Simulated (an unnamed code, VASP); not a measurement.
# Al14N13 (Al_N): VASP beside the unnamed code, part 2 of 3

One calculation is typed for both programs; each brings its own data sets. How far apart do they land? Of the first pair: The structure shown is the start of the unnamed-code relaxation below; VASP solves that cell, so the two are compared at the walk's first step.

VASP 6.6.1 and the unnamed code.

So far: Starting point; the unnamed code: relaxation, r2SCAN.

## (3) VASP: single point, r2SCAN, start cell, pair 1

Level of this step: r2SCAN; plane waves and PAW (Al, N) (VASP).

The same cell, functional and mesh now go to VASP, with its own data sets.

Lines of VASP's logs that name or quote its potential files are left out.

INCAR

```
SYSTEM = Al14N13
PREC = Accurate
ENCUT = 580
EDIFF = 1E-06
NELM = 120
ISMEAR = 0
SIGMA = 0.01
LREAL = Auto
ALGO = Normal
METAGGA = R2SCAN
LASPH = .TRUE.
NELECT = 216
NBANDS = 152
LORBIT = 11
LWAVE = .FALSE.
LCHARG = .FALSE.
ISIF = 2
ISYM = 0
GGA_COMPAT = .FALSE.
EFERMI = MIDGAP
LMIXTAU = .TRUE.
NCORE = 2
```

POSCAR

```
Al14N13
1.0
    0.0000000000      6.5541898631      6.5541898631
    6.5541898631      0.0000000000      6.5541898631
    6.5541898631      6.5541898631      0.0000000000
Al N
28 26
Direct
    0.9957297545      0.0061644537      0.9987638442
    0.0038353329      0.0030961111      0.3320902423
    0.0046953934      0.9951610343      0.6642161108
    0.9944609478      0.3382695720      0.0015194860
    0.0044391451      0.3278023745      0.3357902420
    0.0005597183      0.3382310471      0.6608553598
    0.0005354590      0.6672491324      0.0047770206
    0.0011172243      0.6610767449      0.3383714153
    0.0010831239      0.6641209808      0.6624243561
    0.3328297693      0.9963682010      0.9978130783
    0.3271840677      0.9997989835      0.3368093611
    0.3313645234      0.9968409521      0.6731799188
    0.3358946790      0.3379463437      0.9979326964
    0.3326313466      0.3295282934      0.3396531145
    0.4208279067      0.4108872426      0.4192321336
    0.3328568512      0.3335634221      0.6614098906
    0.3283865809      0.6646478193      0.0051245082
    0.3286574764      0.6693021703      0.3380485684
    0.3346582180      0.6616116699      0.6719909847
    0.6691624124      0.9934779888      0.0028274280
    0.6613774685      0.0038693569      0.3313748221
    0.6726480453      0.9994397477      0.6658812288
    0.6653707920      0.3321462371      0.9961411707
    0.6689630742      0.3268419202      0.3344344680
    0.6666090838      0.3393872540      0.6650036986
    0.6714203573      0.6617605823      0.9976763719
    0.6645516213      0.6634242509      0.3322133697
    0.6688953313      0.6637218468      0.6623183171
    0.0857955005      0.0782162267      0.0813122615
    0.0815056492      0.0897747109      0.4131931721
    0.0874812161      0.0787159833      0.7471072096
    0.0835000986      0.4215112100      0.0841550995
    0.0888292088      0.4177948087      0.4149007821
    0.0878195493      0.4193610587      0.7448238611
    0.0897598349      0.7464269577      0.0820777260
    0.0873324563      0.7535205118      0.4137837867
    0.0861960840      0.7456196116      0.7469076426
    0.4134254662      0.0849323885      0.0794754212
    0.4165114312      0.0893751954      0.4122497298
    0.4186298471      0.0806782396      0.7551963863
    0.4145411648      0.4209967300      0.0862621486
    0.4176812935      0.4217570070      0.7494595980
    0.4109685646      0.7540445277      0.0861604579
    0.4130515070      0.7465320813      0.4182062249
    0.4211388528      0.7461767361      0.7530938382
    0.7499659153      0.0894296644      0.0791501331
    0.7513242068      0.0803836189      0.4222971195
    0.7492707112      0.0787652648      0.7560225754
    0.7553681848      0.4129551564      0.0851726165
    0.7443294445      0.4217472423      0.4171292802
    0.7434913547      0.4181736503      0.7517743006
    0.7512283902      0.7555697353      0.0810656254
    0.7451450297      0.7556665436      0.4173068003
    0.7470021623      0.7510751295      0.7461547655
```

KPOINTS

```
Points of the shifted mesh
1
Reciprocal
 0.2500000000  0.2500000000  0.2500000000 1
```

PAW data sets: Al and N (PBE family, release 64).

On the command line:

```bash
$ mpirun -np 8 vasp_std
```

Numbers of over 12 decimals in the logs are rounded to 6 here.

Output:

```text
[banner, memory and clock lines left out]
running    8 mpi-ranks, on    1 nodes
[...]
|                                                                             |
|               ----> ADVICE to this user running VASP <----                  |
|                                                                             |
|     You enforced a specific xc type in the INCAR file but a different       |
|     [... a line on the potential file left out ...]
|     I HOPE YOU KNOW WHAT YOU ARE DOING!                                     |
|                                                                             |

 LDA part: xc-table for (None), standard interpolation
 POSCAR, INCAR and KPOINTS ok, starting setup
[...]
entering main loop
       N       E                     dE             d eps       ncg     rms          rms(c)
DAV:   1     0.858149556186E+03    0.85815E+03   -0.11020E+05   304   0.145E+03
DAV:   2    -0.484983897073E+03   -0.13431E+04   -0.12803E+04   376   0.287E+02
DAV:   3    -0.591037787888E+03   -0.10605E+03   -0.10513E+03   368   0.878E+01
DAV:   4    -0.592610750271E+03   -0.15730E+01   -0.15692E+01   352   0.112E+01
DAV:   5    -0.592637777293E+03   -0.27027E-01   -0.27010E-01   392   0.140E+00BRMIX: very serious problems
 the old and the new charge density differ
 old charge density:   214.00000 new  216.00000
    0.470E+01
DAV:   6    -0.490051373975E+03    0.10259E+03   -0.22128E+02   352   0.327E+01    0.212E+01
DAV:   7    -0.469637357207E+03    0.20414E+02   -0.11073E+01   352   0.102E+01    0.121E+01
DAV:   8    -0.491039613472E+03   -0.21402E+02   -0.20779E+01   360   0.120E+01    0.726E+00
DAV:   9    -0.467662657074E+03    0.23377E+02   -0.11136E+01   320   0.960E+00    0.129E+00
[...]
DAV:  20    -0.473142768339E+03   -0.64028E-04   -0.15704E-05   352   0.153E-02    0.495E-03
DAV:  21    -0.473142790341E+03   -0.22002E-04   -0.65104E-06   336   0.106E-02    0.185E-03
DAV:  22    -0.473142790115E+03    0.22651E-06   -0.10732E-06   232   0.364E-03
   1 F= -.47314279E+03 E0= -.47314279E+03  d E =0.000000E+00
```

Parts of OUTCAR (step 3):

```text
  Total       63.9171295     63.0626529     63.1222859     -5.8040061     -3.6930232     -3.8310994
  in kB      181.8615110    179.4302944    179.5999664    -16.5139662    -10.5076492    -10.9005133
  external PRESSURE =     180.2972573 kB  Pullay stress =       0.0000000 kB

 POSITION                                       TOTAL-FORCE (eV/Angst)
 -----------------------------------------------------------------------------------
      6.58649     13.07229      6.56660        -0.928280      0.680483     -0.219440
      2.19687      2.20172      0.04543        -0.613945     -0.794097     -1.446028
     10.87587      4.38417      6.55325         0.559759     -0.173180     -0.545091
      2.22704      6.52784      8.73497        -1.320876      0.578611      0.860405
      4.34931      2.22993      2.17757         1.595702     -1.543376      0.854711
      6.54820      4.33504      2.22050        -0.246928      1.028181     -0.011435
      4.40459      0.03482      4.37679        -0.665108     -0.619313      0.219717
      6.55057      2.22507      4.34015         0.198287     -0.395429      1.269043
      8.69443      4.34875      4.35987         0.060952      0.164303      0.543159
     13.07024      8.72129      8.71182         0.098467      0.342932      0.565526
      8.76038      4.35194      8.69730        -0.983201      0.750285      1.138427
     10.94563      6.58398      8.70531        -0.533434      0.128319      1.734366
      8.75560      8.74216      4.41648        -0.334882      0.020756     -0.214263
      4.38594      4.40628      4.33992        -4.954388     -5.262120     -3.934829
[...]
-----------------------------------------------------------------------------------
    total drift:                                0.004176     -0.019535     -0.015713

  FREE ENERGIE OF THE ION-ELECTRON SYSTEM (eV)
  ---------------------------------------------------
  free  energy   TOTEN  =      -473.1427901148 eV

  energy  without entropy=     -473.1427901148  energy(sigma->0) =     -473.14279011

[... 2 further parts left out ...]
[key lines of the parts left out:]
E-fermi :   9.9155
```

The cell is charged against a uniform background.

The run ends at a pressure of 18.03 GPa, with forces up to 11 eV/Å.

## (4) Side by side

Known differences besides the potentials themselves: VASP keeps PBE cores, the unnamed code makes them for the functional; fixed occupations in the unnamed code, narrow Gaussian smearing in VASP; the cutoff is 500 eV in the unnamed code and 580 eV in VASP (PREC = Accurate, projectors in real space). Total energies have different zeros and are not compared.

Forces on 7 of the 54 atoms, those with the largest forces and the largest differences (eV/Å; atoms numbered as in POSCAR):

```csv
atom,"unnamed code x, y, z","VASP x, y, z"
Al14,"-4.927, -5.217, -3.910","-4.954, -5.262, -3.935"
Al15,"-0.037, -2.345, 2.953","-0.034, -2.334, 2.944"
Al16,"6.302, 7.051, -6.193","6.327, 7.084, -6.220"
Al18,"2.681, -4.101, 3.845","2.707, -4.139, 3.884"
Al24,"-4.977, 5.117, 5.208","-5.013, 5.151, 5.246"
N34,"1.713, -0.084, -2.556","1.723, -0.083, -2.567"
N39,"-1.530, 0.508, -2.797","-1.540, 0.516, -2.816"
```

The forces differ by 11 meV/Å r.m.s., which is 0.7 % of the r.m.s. force of 1.710 eV/Å (both taken over all components). The cell carries a charge of -2 e against a uniform background, so its pressure also hangs on how the neutralising background is counted, and in a defect's cell a gap may be the spacing between its levels.

## (5) VASP: single point, r2SCAN, pair 2

A single point takes one fixed geometry, so differences don't come from the geometry; what else differs is listed under the comparison.

Changes to INCAR since step 3:

```diff
@@ -5,3 +5,3 @@
 NELM = 120
-ISMEAR = 0
+ISMEAR = -1
 SIGMA = 0.01
@@ -11,4 +11,4 @@
 LASPH = .TRUE.
-NELECT = 216
-NBANDS = 152
+NELECT = 212
+NBANDS = 144
 LORBIT = 11
@@ -21,2 +21,2 @@
 LMIXTAU = .TRUE.
-NCORE = 2
+KPAR = 4
```

POSCAR

```
Al14N13
1.0
    0.0000000000      6.5541898631      6.5541898631
    6.5541898631      0.0000000000      6.5541898631
    6.5541898631      6.5541898631      0.0000000000
Al N
28 26
Direct
    0.9976252953      0.9981111704      0.0025246061
    0.9974008094      0.9978647593      0.3387627752
    0.9981273370      0.9985898122      0.6709810828
    0.9982547152      0.3288630544      0.0055575039
    0.9970257087      0.3299265800      0.3375096508
    0.0017884329      0.3307783990      0.6683217873
    0.9979450003      0.6651039416      0.0031700503
    0.0007224076      0.6642212740      0.3363796049
    0.9999808963      0.6646974391      0.6723144058
    0.3283660633      0.9987438879      0.0055634617
    0.3294405469      0.9975142736      0.3374801331
    0.3303140717      0.0022802614      0.6683232091
    0.3292376862      0.3297269808      0.0026081710
    0.3141043173      0.3144957295      0.3381067058
    0.4865195529      0.4869906664      0.1833182346
    0.3360381502      0.3366361030      0.6781774701
    0.3178920198      0.6800745635      0.9837813404
    0.3221836329      0.6672430301      0.3680639603
    0.3331537720      0.6664912580      0.6710131460
    0.6646300605      0.9984380981      0.0031585511
    0.6637725960      0.0012101827      0.3363600528
    0.6642284200      0.0004873756      0.6723118210
    0.6796109324      0.3183764283      0.9837889035
    0.6669415346      0.3226734895      0.3678055276
    0.6660511897      0.3335987383      0.6709996883
    0.6769588127      0.6774223565      0.9932161585
    0.6676844396      0.6681385175      0.3382706216
    0.6682658845      0.6687354402      0.6660368693
    0.0794347001      0.0799523622      0.0892871484
    0.0808727537      0.0813655581      0.4206634217
    0.0818430612      0.0823158557      0.7538134593
    0.0793674280      0.4144184173      0.0880811636
    0.0757845240      0.4146073221      0.4210056620
    0.0828271073      0.4140439107      0.7547655241
    0.0788354054      0.7497395798      0.0865947001
    0.0803446128      0.7475540613      0.4240033269
    0.0834916798      0.7485272925      0.7545640409
    0.4139381495      0.0798741431      0.0880594940
    0.4141624816      0.0762017707      0.4210150859
    0.4135672680      0.0834005742      0.7547123592
    0.4214229011      0.4219026964      0.0687031869
    0.4177080724      0.4181502853      0.7608222326
    0.4197128631      0.7333889693      0.0933899954
    0.4189477542      0.7538512526      0.4233905381
    0.4186417185      0.7550722517      0.7458921596
    0.7492657044      0.0793355937      0.0865766322
    0.7470926601      0.0808313076      0.4240130253
    0.7480721638      0.0839676324      0.7545541102
    0.7329621399      0.4202125172      0.0933500625
    0.7533792417      0.4193844534      0.4233693852
    0.7546088547      0.4190916276      0.7458897243
    0.7498490548      0.7503232514      0.0884741223
    0.7519120015      0.7523548172      0.4184139069
    0.7508380644      0.7513272595      0.7519730397
```

KPOINTS

```
Points of the shifted mesh
8
Reciprocal
 0.2500000000  0.2500000000  0.2500000000 1
 0.2500000000  0.2500000000  0.7500000000 1
 0.2500000000  0.7500000000  0.2500000000 1
 0.2500000000  0.7500000000  0.7500000000 1
 0.7500000000  0.2500000000  0.2500000000 1
 0.7500000000  0.2500000000  0.7500000000 1
 0.7500000000  0.7500000000  0.2500000000 1
 0.7500000000  0.7500000000  0.7500000000 1
```

On the command line:

```bash
$ mpirun -np 8 vasp_std
```

Output:

```text
[banner, memory and clock lines left out]
running    8 mpi-ranks, on    1 nodes
[...]
|                                                                             |
|           W    W    AA    RRRRR   N    N  II  N    N   GGGG   !!!           |
|           W    W   A  A   R    R  NN   N  II  NN   N  G    G  !!!           |
|           W    W  A    A  R    R  N N  N  II  N N  N  G       !!!           |
|           W WW W  AAAAAA  RRRRR   N  N N  II  N  N N  G  GGG   !            |
|           WW  WW  A    A  R   R   N   NN  II  N   NN  G    G                |
|           W    W  A    A  R    R  N    N  II  N    N   GGGG   !!!           |
|                                                                             |
|     For optimal performance we recommend to set                             |
|       NCORE = 2 up to number-of-cores-per-socket                            |
|     NCORE specifies how many cores store one orbital (NPAR=cpu/NCORE).      |
|     This setting can greatly improve the performance of VASP for DFT.       |
[...]
DAV:   5    -0.633137338872E+03   -0.29543E-01   -0.29522E-01  2824   0.152E+00BRMIX: very serious problems
 the old and the new charge density differ
 old charge density:   214.00000 new  212.00000
BRMIX: very serious problems
 the old and the new charge density differ
 old charge density:   214.00000 new  212.00000
BRMIX: very serious problems
 the old and the new charge density differ
 old charge density:   214.00000 new  212.00000
BRMIX: very serious problems
 the old and the new charge density differ
 old charge density:   214.00000 new  212.00000
    0.457E+01
DAV:   6    -0.536879246028E+03    0.96258E+02   -0.21448E+02  2640   0.333E+01    0.209E+01
DAV:   7    -0.517461404176E+03    0.19418E+02   -0.96088E+00  2560   0.996E+00    0.117E+01
DAV:   8    -0.537431493792E+03   -0.19970E+02   -0.18634E+01  2528   0.118E+01    0.704E+00
DAV:   9    -0.516425076308E+03    0.21006E+02   -0.10211E+01  2432   0.980E+00    0.101E+00
[...]
DAV:  20    -0.520972346555E+03   -0.29276E-05   -0.27261E-06  1824   0.686E-03    0.597E-03
DAV:  21    -0.520972385426E+03   -0.38870E-04   -0.14799E-05  2432   0.169E-02    0.339E-03
DAV:  22    -0.520972386335E+03   -0.90953E-06   -0.16581E-06  1632   0.523E-03
   1 F= -.52097239E+03 E0= -.52097239E+03  d E =-.190492E-07
```

From OUTCAR (step 5):

```text
  Total       -1.0819864     -1.1017688     -5.2512443     11.0396259      1.3156080      1.3074661
  in kB       -3.0785437     -3.1348299    -14.9412095     31.4107197      3.7432603      3.7200944
  external PRESSURE =      -7.0515277 kB  Pullay stress =       0.0000000 kB

 POSITION                                       TOTAL-FORCE (eV/Angst)
 -----------------------------------------------------------------------------------
      6.55836      6.55517     13.08044         0.046727      0.049165      0.057120
      8.76051      8.75747     13.07735         0.013332      0.014111     -0.053351
     10.94268     10.93965     13.08686         0.033175      0.034878      0.034205
      2.19186      6.57918      8.69818         0.020726     -0.080800      0.072222
      4.37450      8.74680      8.69710        -0.071045     -0.010780      0.041770
      6.54829      4.39203      2.17971         0.138444      0.139053      0.059579
      4.37999      6.56150     10.89994        -0.010699      0.056905      0.020330
      6.55813      2.20943      4.35817         0.090597      0.043321      0.096954
      8.76303     10.96054     10.91062        -0.044123      0.110800     -0.027398
      6.58242      2.18864      8.69813        -0.082717      0.022543      0.070090
      8.74981      4.37112      8.69711        -0.012785     -0.061980      0.038072
      4.39526      6.54526      2.17989         0.134896      0.138235      0.060258
      2.17819      2.17498      4.31898         0.005085      0.005621      0.031026
      4.27728      4.27471      4.11996        -0.085862     -0.084845      0.084560
[...]
-----------------------------------------------------------------------------------
    total drift:                               -0.005049     -0.009569      0.013353

  FREE ENERGIE OF THE ION-ELECTRON SYSTEM (eV)
  ---------------------------------------------------
  free  energy   TOTEN  =      -520.9723863351 eV

  energy  without entropy=     -520.9723863160  energy(sigma->0) =     -520.97238633

[... 1 part as in an earlier step ...]
```

The run ends at a pressure of -0.71 GPa, with forces up to 0.25 eV/Å.

## (6) the unnamed code: single point, r2SCAN, pair 2

The same cell, functional, mesh and smearing now go to the unnamed code.

The cell is taken from a series of runs on this material, whose earlier steps may have relaxed, scaled, displaced or heated it; both programs get it as it stands.

input.yaml

```yaml
crystal:
  checkpoint: "../qp2.relax.run"
  host: checkpoint
total_charge: 2
basis:
  ecutwfc: 500
  xc_grid: 2
hamiltonian:
  xc: r2scan
  pseudopotentials: { kind: paw, paw: { folder: soft_1 } }
kpoints:
  mp_grid: { grid: [2, 2, 2], shift: [0.5, 0.5, 0.5] }
scf:
  occupations: { method: fermi_dirac, width: 0.01 }
  max_iter: 80
output:
  forces: true
  eigenvalues: true
  charged_corrections:
    epsilon: 4.64
    static_epsilon: 8.51
    defect_position: [0.416667, 0.416667, 0.416667]
  eigenstates: { localisation: true }
  populations: true
  band_densities: [{ bands: [v1, v1] }, { bands: [c1, c1] }]
  write_density: true
  write_potential: true
  volumetric_format: npy
  elf: true
checkpoint:
  read: "../qp2.relax.run"
  write: "../qp2.point.run"
  compress: false
  write_wavefunctions: false
  write_every: 100000
```

On the command line:

```bash
$ dft run input.yaml --threads 4 --pin off --max-ram 7536MiB --backend cpu --events-out ev --progress --plain --runs-dir out
```

Output:

```text
crystal.checkpoint: the structure is that of <dir>, a `relax` run, at its step 24: its result, under r2scan at a charge of 2 e; 54 atoms read, 0 with a starting moment; crystal.structure_sha256 for this input is
[...]
Crystal: 54 atoms, lattice volume = 563.102 Å³
Basis set: ecut = 500 eV, 14331 PW (Γ), exchange–correlation on 144×144×144 points (8 copies of the dense FFT grid, shifted against one another)
[...]
6     Al      1.8700
     7      N      6.0233
[...]
50     Al      1.8347
    51      N      6.0378
    52     Al      1.8398
    53      N      6.0382
  spilling = 0.008406 (of n_electrons = 212.000000)
--- Band densities, each state counted as filled ---
  window                                       electrons  max residual (eV)  cut levels
  bands: [v1, v1]                               2.000000             2.9e-9           0
  bands: [c1, c1]                               2.000000             1.4e-4           0
[key lines of the parts left out:]
SCF converged after 8 iterations
Free energy (F): -25230.961125 eV
Fermi energy:    10.240598 eV
```

Elapsed: 1.8 min, on 4 threads of AMD EPYC 7571, shared host; peak memory 2.5 GiB.

## (7) Comparison

The two programs side by side:

| quantity | unnamed code | VASP | difference |
| --- | --- | --- | --- |
| gap on the k mesh (eV) | 0.333 | 0.334 | -0.001 |

Forces on 10 of the 54 atoms, those with the largest forces and the largest differences (eV/Å; atoms numbered as in POSCAR):

```csv
atom,"unnamed code x, y, z","VASP x, y, z"
Al6,"0.135, 0.144, 0.062","0.138, 0.139, 0.060"
Al12,"0.140, 0.135, 0.061","0.135, 0.138, 0.060"
Al15,"-0.072, -0.071, 0.224","-0.071, -0.070, 0.234"
Al17,"0.058, 0.036, 0.073","0.056, 0.062, 0.073"
Al18,"-0.040, 0.000, -0.188","-0.055, -0.006, -0.186"
Al23,"0.035, 0.054, 0.073","0.061, 0.053, 0.072"
Al24,"-0.004, -0.042, -0.191","-0.009, -0.057, -0.189"
Al26,"-0.014, -0.018, 0.044","-0.016, -0.021, 0.025"
N43,"0.068, -0.105, -0.090","0.074, -0.114, -0.081"
N49,"-0.105, 0.068, -0.092","-0.114, 0.074, -0.083"
```

The forces differ by 6.4 meV/Å r.m.s., which is 9.8 % of the r.m.s. force of 0.065 eV/Å (both taken over all components). A gap on the mesh is an upper bound, since the band edges may lie between its points. The cell carries a charge of +2 e against a uniform background, so its pressure also hangs on how the neutralising background is counted, and in a defect's cell a gap may be the spacing between its levels.

(Part 2 of 3 ends here.)

[Lines on the potential files, build, host, timing and source positions are cut from VASP's logs without a mark.]

[Logs are printed without paths, hosts, clocks, repeated set-up lines and the standing remarks that a program may print on its own settings, such as how far it seeks lower states.]

[Hosts, paths, dates, database ids (printed as entryN), source tags and the programs' standing remarks are cut or masked in the printed files.]

[VASP runs that did not converge can be left out without a line of their own.]
